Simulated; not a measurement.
## BeAs: from a trial structure to a relaxed crystal

Computed with an electronic-structure code, DFT PBE, scalar-relativistic, plane waves, PAW. Cutoff 420 eV, Γ-centred k mesh, Gaussian smearing, no spin polarisation in the final step.

BeAs was placed on the nickel arsenide structure type (P6_3/mmc, No. 194), with Be in place of Ni, at a guessed volume.

```yaml
crystal:
  lattice:
    - [3.48438, 0.00000, 0.00000]
    - [-1.74219, 3.01756, 0.00000]
    - [0.00000, 0.00000, 4.97768]
  atoms:
    - { symbol: Be, position: [0.00000, 0.00000, 0.00000] }
    - { symbol: Be, position: [0.00000, 0.00000, 0.50000] }
    - { symbol: As, position: [0.33333, 0.66667, 0.25000] }
    - { symbol: As, position: [0.66667, 0.33333, 0.75000] }
```

Cell and atoms relax at zero pressure; the relaxation can't lower the symmetry of the start. After a coarse first stage the cell is made exact in the group found at 0.06 Å.

The zero of energy is the elements' standard structures at the same level; no fitted shifts are applied.

Problem. What does it relax into?

Solution. It keeps P6_3/mmc (No. 194). The result has the nickel arsenide (Be on Ni sites) structure. Conventional cell: a = 3.732 Å, c = 4.669 Å. Around Be lie 2 Be at 2.33 Å and 6 As at 2.45 Å; As is coordinated by 6 Be at 2.45 Å.

```cif
data_structure
_symmetry_space_group_name_H-M 'P6_3/mmc'
_symmetry_Int_Tables_number 194
_cell_length_a 3.7324
_cell_length_b 3.7324
_cell_length_c 4.6689
_cell_angle_alpha 90.000
_cell_angle_beta 90.000
_cell_angle_gamma 120.000
_cell_volume 56.33
loop_
_atom_site_label
_atom_site_type_symbol
_atom_site_symmetry_multiplicity
_atom_site_Wyckoff_symbol
_atom_site_fract_x
_atom_site_fract_y
_atom_site_fract_z
_atom_site_occupancy
Be1 Be 2 a 0.00000 0.00000 0.00000 1
As1 As 2 c 0.33333 0.66667 0.25000 1
```

Problem. What are its volume, energy, density and gap?

Solution. The volume per atom is 14.08 Å³, the density is 4.95 g/cm³ and the energy over the elements is 0.09 eV/atom. The gap on the 12×12×10 mesh is 0 eV (a metal).

The final run used a 12×12×10 mesh on its 4-atom cell and 0.10 eV smearing. For metals, differences of a few meV/atom aren't resolved. A later test with randomly moved atoms came back to it. The steps took about 40 core-seconds in all.

Cost: 5 runs of about 5 core-minutes in all, on Arm Neoverse V1 (shared hosts).